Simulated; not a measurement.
Structure search for BaY₂Si₂

The calculation used DFT PBE, scalar-relativistic, plane waves, PAW. All cells share a 420 eV cutoff and Γ-centred k meshes spaced at most about 0.3 Å⁻¹ (about 0.25 or finer for metals, 2π included). No spin polarisation.

Formation energies are uncorrected and refer to the elements' standard structures at the same level.

All energies are static (0 K, no zero-point motion). The comparison covers the computed candidates alone. Kohn–Sham gaps at this level usually fall short of measured ones.

Invented guesses were relaxed alike, and ends that match in structure were merged. ΔE counts from the first row. Coordination counts Si atoms around Ba and Y (those within 1.25 times the shortest such distance or 1.15 times the sum of covalent radii, 1.27 where that leaves under three; a plus sign parts nearer from farther groups; the shortest distance is added where it exceeds 1.18 times the sum of covalent radii). The ends were matched against large subsets of the Crystallography Open Database and the Materials Project, so a missing match doesn't prove that a structure is unreported.

```csv
#,reached from,type and space group,atoms,Å³/atom,coordination,ΔE (meV/atom),gap on mesh (eV),in databases
1,DyMn2Si2 type (I4/mmm),"ThCr2Si2, I4/mmm (No. 139)",5,28.7,"Ba 8, Y 4",0,0.00,no match
2,EuZn2P2 type (P-3m1),P-3m1 (No. 164),5,33.4,"Ba 6, Y 4",27,0.21,no match
3,CeFe2P2 type (I4/mmm),I4/mmm (No. 139),5,32.5,"Ba 8 from 3.9 Å, Y 4",151,0.00,no match
4,random cell,P6/mmm (No. 191),5,31.2,"Ba 12+12 from 6.0 Å, Y 6",195,0.00,no match
5,BaAs2Pd2 type (P4/mmm),P4/mmm (No. 123),5,31.0,"Ba 8 from 4.2 Å, Y 4",376,0.00,no match
6,random cell,P6/mmm (No. 191),5,33.6,"Ba 6, Y 2",770,0.00,no match
```

The lowest: Space group I4/mmm (No. 139), tetragonal, a = 4.836 Å, c = 12.269 Å. Around Ba lie 8 Si at 3.66 Å and 8 Y at 3.91 Å; Y is surrounded by 4 Si at 2.98 Å, 4 Y at 3.42 Å and 4 Ba at 3.91 Å; Si has 1 Si at 2.64 Å, 4 Y at 2.98 Å and 4 Ba at 3.66 Å. Its energy over the elements is −0.45 eV/atom. Whether it is stable depends on the other phases of the system, which aren't compared here. An observed structure of this formula, if there is one, may be missing.

Space group I4/mmm (No. 139). a = 4.836 Å, b = 4.836 Å, c = 12.269 Å, α = 90.00°, β = 90.00°, γ = 90.00°
```tsv
atom	site	symmetry	x	y	z
Ba	2a	4/mmm	0.0000	0.0000	0.0000
Y	4d	-4m2	0.0000	0.5000	0.2500
Si	4e	4mm	0.0000	0.0000	0.3926
```

The second: Space group P-3m1 (No. 164), trigonal, a = 4.863 Å, c = 8.146 Å. Ba is surrounded by 6 Si at 3.57 Å and 6 Y at 4.09 Å; around Y lie 4 Si at 2.91–2.97 Å, 3 Y at 3.57 Å and 3 Ba at 4.09 Å; Si has 4 Y at 2.91–2.97 Å and 3 Ba at 3.57 Å. Counting Si atoms around Ba and Y, the first has Ba 8, Y 4 and the second has Ba 6, Y 4. Shaken at random and relaxed again, row 2 came back. Cells without such a test can be saddle points.

```
Ba Y Si
1.0
     4.86280    0.00000    0.00000
    -2.43140    4.21131    0.00000
     0.00000    0.00000    8.14604
Ba Y Si
1 2 2
Direct
  0.00000 0.00000 0.00000
  0.66667 0.33333 0.36442
  0.33333 0.66667 0.63558
  0.66667 0.33333 0.72843
  0.33333 0.66667 0.27157
```

Some types were kept out of the candidates beforehand, so the set may lack a known form.
